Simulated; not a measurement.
An input:

```yaml
crystal:
  lattice:
    - [2.9307886543, 0.0, 0.0]
    - [-1.4653943272, 2.5381374278, 0.0]
    - [0.0, 0.0, 10.2882026385]
  atoms:
    - { symbol: Ta, position: [0.0, 1.0, 1.0] }
    - { symbol: Ta, position: [0.0, 0.0, 0.5] }
    - { symbol: Ta, position: [0.3333333333, 0.6666666667, 0.25] }
    - { symbol: Ta, position: [0.6666666667, 0.3333333333, 0.75] }
hamiltonian:
  xc: lda
  pseudopotentials:
    kind: paw
    paw:
      Ta: "pseudopotentials/Ta.paw"
basis:
  ecutwfc: 420
  fft_grid_basis: typed
kpoints:
  mp_grid: { grid: [14, 14, 4], shift: [0, 0, 0] }
magnetization:
  spin_polarized: false
scf:
  occupations: { method: fermi_dirac, width: 0.1 }
  lower_state_search: "off"
output:
  stress: true
  write_density: true
  write_potential: true
  elf: true
  volumetric_format: npy
```

Output

```
Warning: the record states the generating functional pbe (its physics header spells it `PBE`), which answers neither for hamiltonian.xc's functional nor for the lda family's — results may be inconsistent (PPs are generated against a specific XC)
Engine: dft, x86_64-unknown-linux-gnu
Pseudopotentials: kind: paw
Pseudopotential: Ta, paw, valence charge 13, recommended cutoff 420 eV (normal) 
Functional definition: SPW92
  exchange = slater_x
  correlation = pw_c
Crystal: 4 atoms, lattice volume = 76.531 Å³
Basis set: ecut = 420 eV, 1487 PW (Γ)
Bands: 32, of which v1, the nominal top of the filled ones, is band 26 counted from 1 (25 counted from 0)
Symmetry: 24 space group operations
Space group: P63/mmc (ITA 194), of the structure as read, at distance tolerance 4.2e-5 Å
k-points: 72 of 784
Non-local potential: Ta, projectors of the file, l = 0: 3, l = 1: 2, l = 2: 2, l = 3: 1
PAW form: soft (Blöchl's): semilocal exchange-correlation on the pseudo side does not see the compensation charge
PAW frozen core: Ta, regenerated for the run's functional, and the local potential with it (the file was generated under x = pbe(κ = 0.804, μ = 0.2195149727645171), c = pbe(β = 0.06672455060314922))
PAW one-centre angular grid: Ta, 590 points (default); XC on 64 Gauss nodes
Initial density: superposition of atomic densities (neutral atoms: chi_scale 0, normalization atom), corrected by the library's trained network
Initial wavefunctions: pseudopotential atomic-orbital guess
Functional: x = slater, c = lda
SCF iter   1: F=—  HF=-38729.094700 eV  |F-HF|=—  |Δ(HF+E_count)|=         —  Δρ=6.91e-3  dr2=7.68e-2  ethr=1.77e-3  ⟨swp⟩=4.2  Hψ=9046  notcnv=0
SCF iter   2: F=—  HF=-38729.086660 eV  |F-HF|=—  |Δ(HF+E_count)|=   8.04e-3  Δρ=3.95e-3  dr2=1.95e-2  ethr=1.48e-4  ⟨swp⟩=1.0  Hψ=2880  notcnv=0
SCF iter   3: F=—  HF=-38729.083272 eV  |F-HF|=—  |Δ(HF+E_count)|=   3.39e-3  Δρ=7.15e-4  dr2=4.43e-4  ethr=3.75e-5  ⟨swp⟩=1.9  Hψ=2683  notcnv=0
SCF iter   4: F=—  HF=-38729.083115 eV  |F-HF|=—  |Δ(HF+E_count)|=   1.57e-4  Δρ=1.02e-4  dr2=4.43e-6  ethr=8.51e-7  ⟨swp⟩=2.0  Hψ=2980  notcnv=0
SCF iter   5: F=—  HF=-38729.083115 eV  |F-HF|=—  |Δ(HF+E_count)|=   5.68e-7  Δρ=2.30e-5  dr2=3.20e-7  ethr=8.53e-9  ⟨swp⟩=2.0  Hψ=2763  notcnv=0
SCF iter   6: F=-38729.083115 eV  HF=-38729.083115 eV  |F-HF|=2.21e-9  |Δ(HF+E_count)|=   4.14e-8  Δρ=2.78e-6  dr2=4.90e-9  ethr=1.92e-10  ⟨swp⟩=9.3  Hψ=14655  notcnv=0
SCF 1 converged in 6 iterations: F = -38729.083115 eV  dr2 = 4.90e-9
SCF converged after 6 iterations
Free energy (F): -38729.083115 eV
Harris-Foulkes:  -38729.083115 eV  (|F-HF|=2.21e-9)
Internal energy: -38728.914337 eV  (E = F + TS)
E sigma→0 (E₀):  -38728.998726 eV
Entropy (-TS):   -0.168778 eV (-42.194 meV/atom)
Fermi energy:    17.420881 eV
--- Per-component energies (eV) ---
  E_band       = -496.325209
  E_kinetic    = 1457.767020
  E_local      = -2363.688403  (includes V_loc(G=0)·N_el)
  E_nonlocal   = 79.747975
  E_hartree    = 805.878797
  E_xc         = -863.981975
  E_vxc        = -812.001396  (∫ρ·V_xc dr)
  E_paw        = -32593.924786  (= ΣΔE_a)
  E_vpaw       = -469.910310  (= ΣTr[D̂ρ^β])
  E_aug_tail   = 0.000595  (compensation charges beyond the density's cutoff)
  E_ewald      = -5251.749171
  E_core_change = 1.035611  (= ΣΔE_core)
  E_smearing   = -0.168778  (= −TS)
  E_closure    = 0.000000  (closes the sum)
  Σ components = -38729.083115   (vs F -38729.083115, Δ=0.00e0)
--- Stress (GPa, compression-positive) ---
      -13.912361      -0.000000       0.000000
       -0.000000     -13.912361       0.000000
        0.000000       0.000000     -14.000373
  P = ⅓ Tr σ = -13.9417 GPa (-139.417 kbar)
--- Band table (eV; the first three rows and the last of 72) ---
  k-point 0: bands = ["-50.1746", "-50.1652", "-50.0842", "-50.0747", "-17.0697", "-16.7113", "-16.6465", "-16.2651", "-16.2144", "-16.2144", "-16.1967", "-16.1967", "-16.1134", "-16.1134", "-16.0953", "-16.0953", "9.4189", "11.2304", "11.2621", "12.6814", "16.3936", "16.3991", "17.0509", "17.5470", "17.8744", "17.8744", "17.9756", "17.9756", "18.2968", "18.2968", "18.4194", "18.4194"]
  k-point 1: bands = ["-50.1733", "-50.1667", "-50.0827", "-50.0759", "-17.0409", "-16.8339", "-16.5206", "-16.2973", "-16.2122", "-16.2122", "-16.1997", "-16.1997", "-16.1103", "-16.1103", "-16.0976", "-16.0976", "9.5550", "10.5428", "11.9090", "12.6157", "16.4689", "16.5419", "16.9730", "17.3099", "17.9060", "17.9060", "17.9902", "17.9902", "18.2719", "18.2719", "18.3719", "18.3719"]
  k-point 2: bands = ["-50.1701", "-50.1701", "-50.0792", "-50.0792", "-16.9584", "-16.9584", "-16.3880", "-16.3880", "-16.2063", "-16.2063", "-16.2063", "-16.2063", "-16.1035", "-16.1035", "-16.1035", "-16.1035", "9.9469", "9.9469", "12.3791", "12.3791", "16.7725", "16.7725", "16.8269", "16.8269", "17.9724", "17.9724", "17.9724", "17.9724", "18.2847", "18.2847", "18.2847", "18.2847"]
  k-point 71: bands = ["-50.0822", "-50.0822", "-50.0011", "-50.0011", "-16.9569", "-16.9569", "-16.8656", "-16.8656", "-16.8015", "-16.8015", "-16.6926", "-16.6926", "-16.4802", "-16.4802", "-16.4203", "-16.4203", "14.7359", "14.7359", "15.0798", "15.0798", "15.6248", "15.6248", "15.7795", "15.7795", "16.9125", "16.9125", "16.9318", "16.9318", "18.7385", "18.7385", "19.8336", "19.8336"]
```

Timing: the run behind this (4 atoms in its input) took 2.9 s of wall time on 2 threads (processor not recorded). The program was a development build.
